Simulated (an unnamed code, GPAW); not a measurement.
# Geometry or basis: what sets the conductance of ethane-1,2-dithiol between two Pd chains, part 2 of 5

Wanted: T(E) of ethane-1,2-dithiol between two Pd chains at a relaxed geometry in two programs, beside the unrelaxed structure.

GPAW 26.7.0 and the unnamed code; unnamed-code plane waves; relaxation of the junction with the lead ends held; PAW set soft_1 (the session's first sound run).

So far. Step 2 (Relaxing the atoms): The relaxation lowered the energy of the cell by 1.17 eV.

**3. Plane waves, PBE**

Plane waves give the reference curve, free of the bias of atom-centred orbitals.

This step: unnamed-code plane waves; Landauer transmission by layers, zero bias; PAW set soft_1 (unnamed code).

The input, input.yaml:

```yaml
crystal:
  lattice:
    - [9.3357364507, 0.0, 0.0]
    - [0.0, 9.0, 0.0]
    - [0.0, 0.0, 44.6753179634]
  atoms:
    - { symbol: Pd, position: [0.5, 0.5, 0.0279796554] }
    - { symbol: Pd, position: [0.5, 0.5, 0.0839389661] }
    - { symbol: Pd, position: [0.5, 0.5, 0.1398982768] }
    - { symbol: Pd, position: [0.5, 0.5, 0.1958575876] }
    - { symbol: Pd, position: [0.5, 0.5, 0.2518168983] }
    - { symbol: Pd, position: [0.5, 0.5, 0.307776209] }
    - { symbol: Pd, position: [0.4450038815, 0.4562631619, 0.3624317191] }
    - { symbol: Pd, position: [0.5656128107, 0.541553126, 0.4106158608] }
    - { symbol: S, position: [0.561189923, 0.4275456586, 0.454205839] }
    - { symbol: H, position: [0.6425958699, 0.4773192589, 0.5172864538] }
    - { symbol: H, position: [0.5031745579, 0.6505728887, 0.4832681326] }
    - { symbol: C, position: [0.4746717767, 0.5326204179, 0.4849588743] }
    - { symbol: C, position: [0.5258479471, 0.4668128233, 0.5150426668] }
    - { symbol: H, position: [0.4973236401, 0.3488675061, 0.5167376617] }
    - { symbol: H, position: [0.3579269028, 0.5220902366, 0.4827141098] }
    - { symbol: S, position: [0.4393621136, 0.5719030321, 0.5457981726] }
    - { symbol: Pd, position: [0.4347761158, 0.4579494368, 0.5893939193] }
    - { symbol: Pd, position: [0.5554498335, 0.5432346832, 0.6375712148] }
    - { symbol: Pd, position: [0.5, 0.5, 0.692223791] }
    - { symbol: Pd, position: [0.5, 0.5, 0.7481831017] }
    - { symbol: Pd, position: [0.5, 0.5, 0.8041424124] }
    - { symbol: Pd, position: [0.5, 0.5, 0.8601017232] }
    - { symbol: Pd, position: [0.5, 0.5, 0.9160610339] }
    - { symbol: Pd, position: [0.5, 0.5, 0.9720203446] }
kpoints:
  mp_grid: { grid: [1, 1, 2] }
hamiltonian:
  xc: pbe
  pseudopotentials: { kind: paw, paw: { folder: soft_1 } }
scf:
  occupations: { method: fermi_dirac, width: 0.1 }
output:
  transmission:
    leads: [[0, 1]]
    e_range: [-2, 2]
    de: 0.025
    kmesh: [1, 1]
    reduced_basis: true
  write_potential: true
  write_density: true
  volumetric_format: npy
  elf: true
```

Launch:

```
$ dft run input.yaml --threads 4 --pin off --max-ram 8192MiB --backend cpu --events-out ev --progress --plain --runs-dir out
```

Numbers of over 12 decimals in the logs are rounded to 6 here.

What it wrote:

```text
[...]
Crystal: 24 atoms, lattice volume = 3753.693 Å³
Basis set: ecut = 420 eV, 73345 PW (Γ)
Bands: 188, of which v1, the nominal top of the filled ones, is band 156 counted from 1 (155 counted from 0)
Symmetry: 1 space group operations
[...]
k-points: 2
[...]
SCF iter   1: F=—  HF=-113921.460955 eV  |F-HF|=—  |Δ(HF+E_count)|=         —  Δρ=4.82e-2  dr2=1.55e2  ethr=3.10e-3  ⟨swp⟩=12.0  Hψ=2107  notcnv=0
[...]
SCF iter  17: F=-113897.977083 eV  HF=-113897.977083 eV  |F-HF|=1.28e-8  |Δ(HF+E_count)|=   1.07e-8  Δρ=5.72e-7  dr2=2.06e-8  ethr=3.21e-11  ⟨swp⟩=25.0  Hψ=1650  notcnv=0
SCF 1 converged in 17 iterations: F = -113897.977083 eV  dr2 = 2.06e-8
[...]
transmission: 56 of 336 steps passed
transmission: 112 of 336 steps passed
[...]
transmission: 336 of 336 steps passed
WARN: The output density's exchange-correlation potential varies sharply where the density is thin. Do not read a vacuum level from v_tot or v_xc, or from such a field of the output density. On a cell that repeats whose density bears no net charge and no dipole along the vacuum's axis use v_es (v_loc + v_h of the components); under efield.dipole_correction with no amplitude use v_es + v_field, which holds any externa [...]
SCF converged after 17 iterations
Free energy (F): -113897.977083 eV
[...]
Internal energy: -113896.245412 eV  (E = F + TS)
E sigma→0 (E₀):  -113897.111248 eV
Entropy (-TS):   -1.731671 eV (-72.153 meV/atom)
Fermi energy:    -3.514198 eV
[...]
--- Band table (eV) ---
  k-point 0: bands = [... 152 lower, -3.6535, -3.6125, -3.5669, -3.5150, -3.4793, -3.4681, -3.4617, -3.4099, ... 28 higher]
  k-point 1: bands = [... 152 lower, -3.6596, -3.6049, -3.5686, -3.5139, -3.4892, -3.4837, -3.4662, -3.4095, ... 28 higher]
--- Transmission ---
  basis      : 737 plane waves across, 56 finite elements along
  points     : 1, standing for a mesh of 1 x 1
  filling    : by the input's occupations and mesh, since the crystals that have channels conduct as metals do. If one of these is a semiconductor, that mesh has misplaced its level
  energies   : 161 from -2.000000 to 2.000000 eV about the Fermi level, 0.025000 eV apart; the leads are filled to 0.000000 eV, and channels, transmission and decay are at 0.000000 eV
  crystal 0  : Pd1, at the sites [0, 1], period 2.5000 Å, over 30.00 Å; its Hamiltonian steps by up to 2.1 meV
    offset         : up to 0.0000 Å between an atom of the period and one for which it stands
    filled         : 10.2 meV under the level at which it is neutral
    channels       : 4.000000e0 a spin
    conductance    : 3.6778e14 S/m² at 300 K; may be off by some 0.0 % by where its bands' edges are placed, 0.1 % from the distance to neutral
  junction   : crystal 0 to crystal 0, 0.70 to 42.87 Å
    transmission   : 7.420107e-1 a spin
    error estimate : 4.247909e-4 a spin from the reduction of the transverse basis, at the most 1.642472e-3 at -1.175000 eV
    conductance    : 6.4586e13 S/m² at 300 K (6.4633e13 on every other energy)
    error estimate : 0.1 % from the energy spacing and 0.0 % from band edges of the leads and from resonances (wavevectors taken as independent; lower de), 0.1 % from the reduction of the transverse basis, 3.0 % from the steps of its leads' Hamiltonians or their offsets (lay more layers), 7.5 % from the distance to neutral
    resistance     : 1.2763e-2 Ω µm² beyond half of each lead's own
```

It took 3.9 min on 4 threads of Arm Neoverse V1, shared host; peak memory 6.1 GiB.

Reading the cycles: dr2 is the Hartree energy of the density residual (eV), the measure of convergence; HF is the Harris–Foulkes estimate of the energy, which meets the free energy F at convergence.

Numbers from this step:

```
free energy                                             : -113897.9771 eV
lead level                                              : 0 eV from the Fermi level
transmission at the Fermi level (one spin)              : 0.7420
open channels of the lead at the Fermi level (one spin) : 4
step of the potential along the lead                    : 2.1 meV
offset of the lead                                      : 0 Å
filling of the lead less its bulk value, in size        : 10.2 meV
conductance                                             : 0.7004 G₀
```

One spin. Table of transmission, zone mean by energy, zero at the Fermi level:

| energy (eV) | transmission, zone mean |
| --- | --- |
| -2.000 | 0.119 |
| -1.900 | 0.105 |
| -1.800 | 0.0633 |
| -1.700 | 0.0412 |
| -1.600 | 0.0355 |
| -1.500 | 0.0395 |
| -1.400 | 0.0581 |
| -1.300 | 0.142 |
| -1.200 | 0.673 |
| -1.150 | 0.928 |
| -1.100 | 0.663 |
| -1.000 | 0.166 |
| -0.900 | 0.0772 |
| -0.800 | 0.0967 |
| -0.700 | 0.182 |
| -0.650 | 0.234 |
| -0.600 | 0.186 |
| -0.500 | 0.339 |
| -0.475 | 0.442 |
| -0.400 | 0.227 |
| -0.300 | 0.191 |
| -0.200 | 0.605 |
| -0.100 | 1.03 |
| 0.000 | 0.742 |
| 0.100 | 0.155 |
| 0.200 | 0.121 |
| 0.300 | 0.116 |
| 0.400 | 0.103 |
| 0.500 | 0.0882 |
| 0.600 | 0.0754 |
| 0.700 | 0.0646 |
| 0.800 | 0.0558 |
| 0.900 | 0.0487 |
| 1.000 | 0.0430 |
| 1.100 | 0.0385 |
| 1.200 | 0.0349 |
| 1.300 | 0.0320 |
| 1.400 | 0.0296 |
| 1.500 | 0.0278 |
| 1.600 | 0.0264 |
| 1.700 | 0.0253 |
| 1.800 | 0.0246 |
| 1.900 | 0.0242 |
| 2.000 | 0.0241 |

One spin. The open channels, zone mean by energy, zero at the Fermi level:

| energy (eV) | open channels, zone mean |
| --- | --- |
| -2.000 | 3 |
| -1.900 | 3 |
| -1.800 | 3 |
| -1.700 | 3 |
| -1.600 | 3 |
| -1.500 | 3 |
| -1.400 | 3 |
| -1.300 | 3 |
| -1.200 | 3 |
| -1.100 | 5 |
| -1.000 | 5 |
| -0.900 | 5 |
| -0.800 | 5 |
| -0.700 | 5 |
| -0.600 | 5 |
| -0.500 | 4 |
| -0.400 | 4 |
| -0.300 | 4 |
| -0.200 | 4 |
| -0.100 | 4 |
| 0.000 | 4 |
| 0.100 | 4 |
| 0.200 | 1 |
| 0.300 | 1 |
| 0.400 | 1 |
| 0.500 | 1 |
| 0.600 | 1 |
| 0.700 | 1 |
| 0.800 | 1 |
| 0.900 | 1 |
| 1.000 | 1 |
| 1.100 | 1 |
| 1.200 | 1 |
| 1.300 | 1 |
| 1.400 | 1 |
| 1.500 | 1 |
| 1.600 | 1 |
| 1.700 | 1 |
| 1.800 | 1 |
| 1.900 | 1 |
| 2.000 | 1 |

Crystal 0, spin -, k parallel (0, 0); distinct values, listed up to 1.5 1/Å. The Im kz of the slowest decaying states by energy, zero at the Fermi level:

| energy (eV) | decay 1 (Å⁻¹) | decay 2 (Å⁻¹) | decay 3 (Å⁻¹) | decay 4 (Å⁻¹) |
| --- | --- | --- | --- | --- |
| -2.0000 | 0.728 | 0.818 | 0.819 | 1.34 |
| -1.7500 | 0.666 | 0.702 | 0.703 | 1.32 |
| -1.5000 | 0.541 | 0.542 | 0.595 | 1.30 |
| -1.2500 | 0.240 | 0.242 | 0.515 | 1.27 |
| -1.0000 | 0.418 | 1.25 | 1.26 | 1.26 |
| -0.7500 | 0.290 | 1.22 | 1.23 | 1.23 |
| -0.5000 | 0.267 | 0.267 | 1.20 | 1.20 |
| -0.2500 | 0.520 | 0.520 | 1.17 | 1.18 |
| 0.0000 | 0.656 | 0.656 | 1.14 | 1.15 |
| 0.2500 | 0.118 | 0.119 | 0.143 | 0.752 |
| 0.5000 | 0.205 | 0.206 | 0.266 | 0.825 |
| 0.7500 | 0.255 | 0.256 | 0.348 | 0.884 |
| 1.0000 | 0.289 | 0.289 | 0.411 | 0.933 |
| 1.2500 | 0.311 | 0.311 | 0.464 | 0.974 |
| 1.5000 | 0.324 | 0.324 | 0.509 | 0.957 |
| 1.7500 | 0.329 | 0.330 | 0.548 | 0.921 |
| 2.0000 | 0.327 | 0.327 | 0.582 | 0.884 |

Crystal 0, spin -, k parallel (0, 0). Re kz of states that move upwards against energy, zero at the Fermi level:

| energy (eV) | channel 1 (Å⁻¹) | channel 2 (Å⁻¹) | channel 3 (Å⁻¹) | channel 4 (Å⁻¹) | channel 5 (Å⁻¹) |
| --- | --- | --- | --- | --- | --- |
| -2.000 | -0.781 | -0.780 | 0.603 | - | - |
| -1.800 | -0.711 | -0.710 | 0.637 | - | - |
| -1.600 | -0.646 | -0.646 | 0.672 | - | - |
| -1.400 | -0.586 | -0.585 | 0.707 | - | - |
| -1.200 | -0.527 | -0.527 | 0.744 | - | - |
| -1.000 | -0.470 | -0.470 | 0.487 | 0.487 | 0.784 |
| -0.800 | -0.413 | -0.413 | 0.751 | 0.751 | 0.826 |
| -0.600 | -0.355 | -0.354 | 0.873 | 1.10 | 1.10 |
| -0.400 | -0.294 | -0.293 | 0.204 | 0.927 | - |
| -0.200 | -0.226 | -0.225 | 0.335 | 0.993 | - |
| 0.000 | -0.141 | -0.140 | 0.425 | 1.08 | - |
| 0.200 | 0.497 | - | - | - | - |
| 0.400 | 0.557 | - | - | - | - |
| 0.600 | 0.609 | - | - | - | - |
| 0.800 | 0.655 | - | - | - | - |
| 1.000 | 0.695 | - | - | - | - |
| 1.200 | 0.732 | - | - | - | - |
| 1.400 | 0.765 | - | - | - | - |
| 1.600 | 0.796 | - | - | - | - |
| 1.800 | 0.825 | - | - | - | - |
| 2.000 | 0.853 | - | - | - | - |

The electrostatic potential energy of an electron (with the applied field's), less the Fermi level, planar mean oscillates, so the rows of the table below give means over windows of 2.38 Å about each position, cut where the curve ends. Its first 14 maxima inside the range that stand out by 2 % of the span (Å: eV): 2.5: 5.05, 5.1: 5.04, 7.4: 5.04, 10.0: 5.04, 12.5: 5.04, 14.9: 4.96, 17.3: 4.70, 19.4: 4.80, 21.0: 4.32, 22.3: 4.51, 23.7: 4.32, 25.3: 4.80, 27.4: 4.69, 29.8: 4.96. Its first 14 minima: 1.2: 3.44, 3.7: 3.43, 6.3: 3.43, 8.8: 3.43, 11.3: 3.43, 13.7: 3.41, 16.2: 3.35, 18.3: 3.39, 20.4: 3.90, 21.6: 3.52, 23.1: 3.52, 24.3: 3.90, 26.4: 3.39, 28.4: 3.35.

Table of electrostatic potential energy of an electron (with the applied field's), less the Fermi level, planar mean by z; means over each step:

z (Å), electrostatic potential energy of an electron (with the applied field's), less the Fermi level, planar mean (eV) and a bar from the least value:
```
     1.19       4.26 ########################
     3.57       4.26 #########################
     5.95       4.27 #########################
     8.33       4.27 #########################
    10.71       4.28 ##########################
    13.09       4.28 ##########################
    15.47       4.21 ####################
    17.85       4.06 #######
    20.23       4.23 ######################
    22.61       3.99 ##
    24.99       4.19 ##################
    27.37       3.96 
    29.75       4.24 #######################
    32.13       4.33 ##############################
    34.51       4.33 ##############################
    36.89       4.32 ##############################
    39.27       4.32 #############################
    41.65       4.31 ############################
    44.03       4.04 ######
```

The valence density, planar mean oscillates, so the rows of the table below give means over windows of 2.53 Å about each position, cut where the curve ends. Its first 14 maxima inside the range that stand out by 2 % of the span (Å: e/Å³): 1.2: 0.207, 3.7: 0.208, 6.3: 0.209, 8.8: 0.208, 11.3: 0.206, 13.7: 0.207, 16.2: 0.208, 18.3: 0.210, 21.6: 0.0689, 23.1: 0.0689, 26.4: 0.210, 28.4: 0.208, 31.0: 0.207, 33.4: 0.206. Its first 14 minima: 2.5: 0.0143, 5.1: 0.0145, 7.4: 0.0145, 10.0: 0.0143, 12.5: 0.0144, 15.0: 0.0155, 17.3: 0.0210, 19.4: 0.0293, 22.3: 0.0376, 25.3: 0.0293, 27.4: 0.0210, 29.6: 0.0155, 32.2: 0.0144, 34.7: 0.0143.

Table of valence density, planar mean by z; means over each step:

| z (Å) | valence density, planar mean (e/Å³) |
| --- | --- |
| 1.26 | 0.0848 |
| 3.79 | 0.0849 |
| 6.33 | 0.0849 |
| 8.86 | 0.0849 |
| 11.39 | 0.0849 |
| 13.92 | 0.0852 |
| 16.45 | 0.0890 |
| 18.98 | 0.0924 |
| 21.51 | 0.0505 |
| 24.04 | 0.0488 |
| 26.57 | 0.0902 |
| 29.10 | 0.0874 |
| 31.63 | 0.0857 |
| 34.16 | 0.0857 |
| 36.69 | 0.0858 |
| 39.22 | 0.0859 |
| 41.75 | 0.0860 |
| 44.28 | 0.116 |

Valence density in the ca plane at fractional y = 0.522, with atoms of Pd and C and H within 0.2 Å of it. It is the smooth field of the valence electrons, not physical close to the nuclei.

Ten steps, logarithmic in the rise over the least value, from '0' (0 e/Å³) to '9' (13 e/Å³), each cell a mean:
```
00000000000000000000000000000000000000000000
00000000000000000000000000000000000000000000
00000000000000000000000000000000000000000000
00000000000000000000000000000000000000000000
00000000000000000000000000000000000000000000
00000000000000000000000000000000000000000000
00000000000000000001110000000000000000000000
00000000000000000123321111100001221000000000
11100111110000001257753222211012332100000000
54211245421001111479974333322223443111000011
87522578742122222479984333333334443322211222
99633699863235543368863333345555544443323443
98633689853357763234432222345554444444435775
76422467632357763211111111235543233444445776
32111123211245542100000000135532113444334665
10000011100122221000000000124421011233222332
00000000000001100000000000012210000111111111
00000000000000000000000000000000000000000000
00000000000000000000000000000000000000000000
00000000000000000000000000000000000000000000
00000000000000000000000000000000000000000000
00000000000000000000000000000000000000000000
00000000000000000000000000000000000000000000
00000000000000000000000000000000000000000000
```
Columns run along c (16.0 Å, from fractional 0.25 to 0.61 of the cell), rows up along a (9.3 Å). Atoms in or near the plane, at fractional coordinates: Pd at (0.31, 0.50), Pd at (0.41, 0.57), C at (0.48, 0.47), H at (0.48, 0.36).

Electrostatic potential energy in the ca plane at fractional y = 0.522, with atoms of Pd and C and H within 0.2 Å of it. With pseudopotentials it is smooth inside the atoms' cores, unlike the true potential.

Ten even steps from '0' (-45 eV) to '9' (2 eV), each cell a mean:
```
99999999999999999999999999999999999999999999
99999999999999999999999999999999999999999999
99999999999999999999999999999999999999999999
99999999999999999999999999999999999999999999
99999999999999999999999999999999999999999999
99999999999999999999999999999999999999999999
99999999999999999999999999999999999999999999
99999987789999999999889999999999998889999999
99999741258988999998779999999999974347999999
99998500016876889998779999999999840004887557
98888500016766776675358889999899720002773002
75578720037877740154246546886568840004861000
41147875689998720037665102663126875458871000
40047999999999851268885002661015898899985224
64468999999999973589987425774237999999998878
88889999999999972599999878988778999999999999
99999999999999987899999999999999999999999999
99999999999999999999999999999999999999999999
99999999999999999999999999999999999999999999
99999999999999999999999999999999999999999999
99999999999999999999999999999999999999999999
99999999999999999999999999999999999999999999
99999999999999999999999999999999999999999999
99999999999999999999999999999999999999999999
```
Columns run along c (16.0 Å, from fractional 0.35 to 0.71 of the cell; values clipped at the 3rd and 97th percentile), rows up along a (9.3 Å). Atoms in or near the plane, at fractional coordinates: Pd at (0.41, 0.57), C at (0.48, 0.47), H at (0.48, 0.36), Pd at (0.64, 0.56), Pd at (0.69, 0.50).

ELF in the ca plane at fractional y = 0.522, with atoms of Pd and C and H within 0.2 Å of it. It is the smooth field of the valence electrons, not physical close to the nuclei.

Ten even steps from '0' (0.00 × 1e-1) to '9' (9.98 × 1e-1), each cell a mean:
```
00000000000000000000000000000000000000000000
00000000000000000000000000000000000000000000
00000000000000000000000000000000000000000000
00000000000000000000000000000000000000000000
00110000110000024200000000000000000000000000
01111112332000378620000000000011000000000000
11221124553001699830000000001111100001100000
12332136764001799930000000001222211111111111
24443247874101699830011111112344311122111111
34333257765322588621232112112433422233321123
34223357777556666655553222213322432344432234
23443256677447866876773233322433422332342233
23332244456216767874674344322344322343342233
12222222136776434764673344421222221234432124
11111110048997302688873344421111111122221112
11111000059998202688862233211111111111111111
00000000059998201578742122210000000011110001
00000000048995001455421111110000000000000000
00000000015752000233110011100000000000000000
00000000001210000011000000000000000000000000
00000000000000000000000000000000000000000000
00000000000000000000000000000000000000000000
00000000000000000000000000000000000000000000
00000000000000000000000000000000000000000000
```
Columns run along c (16.0 Å, from fractional 0.39 to 0.75 of the cell), rows up along a (9.3 Å). Atoms in or near the plane, at fractional coordinates: Pd at (0.41, 0.57), C at (0.48, 0.47), H at (0.48, 0.36), Pd at (0.64, 0.56), Pd at (0.69, 0.50).

The largest of the program's own error estimates on the conductance is 7.5 %. T at the Fermi level is 0.742 of 4 open channels a spin.

(Continued in part 3 of 5.)

[Logs are printed without paths, hosts, clocks, repeated set-up lines and the standing remarks that a program may print on its own settings, such as how far it seeks lower states.]

[Hosts, paths, dates, database ids (printed as entryN), source tags and the programs' standing remarks are cut or masked in the printed files.]
